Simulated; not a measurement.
# Ca2ZnN2: the cost of one run

Computed with an electronic-structure code (DFT PBE, scalar-relativistic, plane waves, PAW, unless a step's input says otherwise).

1 further run of the same task is left out (it didn't finish).

## Step 1: Starting point

Symmetry: I4/mmm, No. 139, tetragonal system. Conventional cell: a = 3.583 Å, b = 3.583 Å, c = 12.658 Å, α = 90.00°, β = 90.00°, γ = 90.00°. Around Ca (site symmetry 4mm) lie 5 N at 2.41 to 2.54 Å. Zn (site symmetry 4/mmm) has 2 N at 1.84 Å as nearest neighbours. N (site symmetry 4mm) is surrounded by 1 Zn at 1.84 Å and 5 Ca at 2.41 to 2.54 Å.

As a file:

```cif
data_structure
_symmetry_space_group_name_H-M 'P 1'
_symmetry_Int_Tables_number 1
_cell_length_a 6.8175
_cell_length_b 6.8175
_cell_length_c 6.8175
_cell_angle_alpha 149.526
_cell_angle_beta 149.526
_cell_angle_gamma 43.638
_cell_volume 81.28
loop_
_atom_site_label
_atom_site_type_symbol
_atom_site_fract_x
_atom_site_fract_y
_atom_site_fract_z
_atom_site_occupancy
Ca1 Ca 0.33600 0.33600 0.00000 1
Ca2 Ca 0.66400 0.66400 0.00000 1
Zn1 Zn 0.00000 0.00000 0.00000 1
N1 N 0.14550 0.14550 0.00000 1
N2 N 0.85450 0.85450 0.00000 1
```

The structure comes from the Crystallography Open Database.

## Step 2: Probe: one point at the start

The input, input.yaml:

```yaml
crystal:
  lattice:
    - [-1.79175, 1.79175, 6.32915]
    - [1.79175, -1.79175, 6.32915]
    - [1.79175, 1.79175, -6.32915]
  atoms:
    - { symbol: Ca, position: [0.336, 0.336, 0.0] }
    - { symbol: Ca, position: [0.664, 0.664, 0.0] }
    - { symbol: Zn, position: [0.0, 0.0, 0.0] }
    - { symbol: "N", position: [0.1455, 0.1455, 0.0] }
    - { symbol: "N", position: [0.8545, 0.8545, 0.0] }
basis:
  ecutwfc: 420
kpoints:
  mp_grid: { grid: [8, 8, 8] }
hamiltonian:
  xc: pbe
scf:
  occupations: { method: gaussian, width: 0.1 }
output:
  forces: true
  stress: true
  eigenvalues: true
```

What time and memory should one allow on 1 thread of an x86-64 CPU, shared host?

About 4.9 s, with a peak of 0.46 GiB.
